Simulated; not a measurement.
An input:

```yaml
crystal:
  lattice:
    - [5.4781286252, 0.0, 0.0]
    - [-2.7390643126, 4.7441985547, 0.0]
    - [0.0, 0.0, 3.3667331021]
  atoms:
    - { symbol: Tl, position: [1.0, 0.0, 0.0] }
    - { symbol: Tl, position: [0.3333333333, 0.6666666667, 0.5] }
    - { symbol: Tl, position: [0.6666666667, 0.3333333333, 0.5] }
hamiltonian:
  xc: pbe
  pseudopotentials:
    kind: paw
    paw:
      Tl: "pseudopotentials/Tl.paw"
basis:
  ecutwfc: 420
  fft_grid_basis: typed
kpoints:
  mp_grid: { grid: [7, 7, 10], shift: [0, 0, 0] }
magnetization:
  spin_polarized: false
scf:
  occupations: { method: fermi_dirac, width: 0.1 }
  lower_state_search: "off"
output:
  stress: true
```

and its output:

```
Engine: dft, x86_64-unknown-linux-gnu
Pseudopotentials: kind: paw
Pseudopotential: Tl, paw, valence charge 13, recommended cutoff 420 eV (normal) 
Functional definition: PBE
  parameter kappa = 0.804
  parameter beta = 0.06672455060314922
  exchange = pbe_x(kappa = kappa, mu = beta*pi^2/3)
  correlation = pbe_c(beta = beta)
Crystal: 3 atoms, lattice volume = 87.499 Å³
Basis set: ecut = 420 eV, 1721 PW (Γ)
Bands: 24, of which v1, the nominal top of the filled ones, is band 20 counted from 1 (19 counted from 0)
Symmetry: 24 space group operations
Space group: P6/mmm (ITA 191), of the structure as read, at distance tolerance 4.4e-5 Å
k-points: 48 of 490
Non-local potential: Tl, projectors of the file, l = 0: 2, l = 1: 2, l = 2: 2, l = 3: 1
PAW form: soft (Blöchl's): semilocal exchange-correlation on the pseudo side does not see the compensation charge
PAW one-centre angular grid: Tl, 590 points (default); XC on 64 Gauss nodes
Initial density: superposition of atomic densities (neutral atoms: chi_scale 0, normalization atom), corrected by the library's trained network
Initial wavefunctions: pseudopotential atomic-orbital guess
Functional: x = pbe(κ = 0.804, μ = 0.2195149727645171), c = pbe(β = 0.06672455060314922)
SCF iter   1: F=—  HF=-34332.371487 eV  |F-HF|=—  |Δ(HF+E_count)|=         —  Δρ=7.03e-4  dr2=7.89e-4  ethr=1.77e-3  ⟨swp⟩=5.7  Hψ=5053  notcnv=0
SCF iter   2: F=—  HF=-34332.368874 eV  |F-HF|=—  |Δ(HF+E_count)|=   2.61e-3  Δρ=4.49e-4  dr2=3.26e-4  ethr=2.02e-6  ⟨swp⟩=2.1  Hψ=2320  notcnv=0
SCF iter   3: F=—  HF=-34332.368874 eV  |F-HF|=—  |Δ(HF+E_count)|=   1.97e-7  Δρ=1.15e-4  dr2=2.89e-5  ethr=8.35e-7  ⟨swp⟩=2.2  Hψ=1501  notcnv=0
SCF iter   4: F=—  HF=-34332.368866 eV  |F-HF|=—  |Δ(HF+E_count)|=   7.75e-6  Δρ=4.20e-5  dr2=1.47e-6  ethr=7.42e-8  ⟨swp⟩=2.4  Hψ=1710  notcnv=0
SCF iter   5: F=—  HF=-34332.368866 eV  |F-HF|=—  |Δ(HF+E_count)|=   3.87e-7  Δρ=1.06e-5  dr2=1.16e-7  ethr=3.76e-9  ⟨swp⟩=3.0  Hψ=2150  notcnv=0
SCF iter   6: F=-34332.368866 eV  HF=-34332.368866 eV  |F-HF|=1.46e-9  |Δ(HF+E_count)|=   1.02e-8  Δρ=3.19e-6  dr2=1.13e-8  ethr=2.56e-10  ⟨swp⟩=4.0  Hψ=3468  notcnv=0
SCF 1 converged in 6 iterations: F = -34332.368866 eV  dr2 = 1.13e-8
SCF converged after 6 iterations
Free energy (F): -34332.368866 eV
Harris-Foulkes:  -34332.368866 eV  (|F-HF|=1.46e-9)
Internal energy: -34332.328538 eV  (E = F + TS)
E sigma→0 (E₀):  -34332.348702 eV
Entropy (-TS):   -0.040328 eV (-13.443 meV/atom)
Fermi energy:    10.276094 eV
--- Per-component energies (eV) ---
  E_band       = 13.117931
  E_kinetic    = 1001.501832
  E_local      = -2667.406430  (includes V_loc(G=0)·N_el)
  E_nonlocal   = 951.391342
  E_hartree    = 986.379046
  E_xc         = -692.518163
  E_vxc        = -426.896668  (∫ρ·V_xc dr)
  E_paw        = -30492.465489  (= ΣΔE_a)
  E_vpaw       = -818.226606  (= ΣTr[D̂ρ^β])
  E_aug_tail   = 0.000100  (compensation charges beyond the density's cutoff)
  E_ewald      = -3419.210777
  E_smearing   = -0.040328  (= −TS)
  E_closure    = -0.000000  (closes the sum)
  Σ components = -34332.368866   (vs F -34332.368866, Δ=0.00e0)
--- Stress (GPa, compression-positive) ---
        2.643080       0.000000       0.000000
       -0.000000       2.643080       0.000000
        0.000000       0.000000       2.610433
  P = ⅓ Tr σ = 2.6322 GPa (26.322 kbar)
```

Command:

```sh
dft run input.yaml --threads 1 --pin off --max-ram 3584MiB --backend cpu --events-out ev --progress --plain --runs-dir out
```

On 1 thread of Intel(R) Xeon(R) Platinum 8259CL CPU @ 2.50GHz (Skylake/Cascade Lake) (shared host) this took about 6.5 s of wall time and 5.8 s of CPU time.
